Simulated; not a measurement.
NaNbF6: stable or not

It was reached by relaxing an invented guess, and it needn't be the stable form of this composition.

These are results of DFT PBE, scalar-relativistic, plane waves, PAW, not measurements. Cutoff 420 eV, Γ-centred 6×6×4 mesh (8-atom cell), Gaussian smearing of 0.02 eV, no spin polarisation.

```cif
data_structure
_symmetry_space_group_name_H-M 'P 1'
_symmetry_Int_Tables_number 1
_cell_length_a 5.3205
_cell_length_b 5.3205
_cell_length_c 5.5165
_cell_angle_alpha 90.000
_cell_angle_beta 90.000
_cell_angle_gamma 120.000
_cell_volume 135.23
loop_
_atom_site_label
_atom_site_type_symbol
_atom_site_fract_x
_atom_site_fract_y
_atom_site_fract_z
_atom_site_occupancy
Na1 Na 0.33333 0.66667 0.50000 1
Nb1 Nb 0.66667 0.33333 0.00000 1
F1 F 0.96424 0.37349 0.22038 1
F2 F 0.62651 0.59074 0.22038 1
F3 F 0.40926 0.03576 0.22038 1
F4 F 0.96424 0.37349 0.77962 1
F5 F 0.62651 0.59074 0.77962 1
F6 F 0.40926 0.03576 0.77962 1
```

The zero of energy is the elements' standard structures at the same level (F₂ as a molecule); no fitted shifts are applied.

Problem. These tests were run: energy against the elements; random kick, then relaxation without symmetry; phonons on a 2×2×1 q mesh; elastic tensor. What do they show?

Solution.

```csv
test,result
energy against the elements,−3.088 eV/atom
"random kick, then relaxation without symmetry",returns
phonons on a 2×2×1 q mesh,imaginary modes down to 39i cm⁻¹
elastic tensor,least eigenvalue -2 GPa
```

It fails 2 tests: phonons on a 2×2×1 q mesh and elastic tensor. So it isn't even a local minimum.

The kick test ran on a coarse mesh. The run for the phonons used a 6×6×4 k mesh. The run for the elastic tensor used a 6×6×4 k mesh.

Wall time of the runs, where recorded: PBE single point (8 atoms), 4 s; PBE cell relaxation (3 runs, 8 atoms), 20 s to 1.9 min each; PBE phonon run, 16 min; PBE elastic-constant run (8 atoms), 24 min. They ran on one thread of Arm Neoverse V2. Launch command: `dft run input.yaml --threads 1 --pin off --max-ram 2560MiB --backend cpu --events-out ev --progress --plain --runs-dir out`. The times give a sense of scale, and aren't a controlled comparison. The hosts were shared, so the times are rough. The program was a development build.
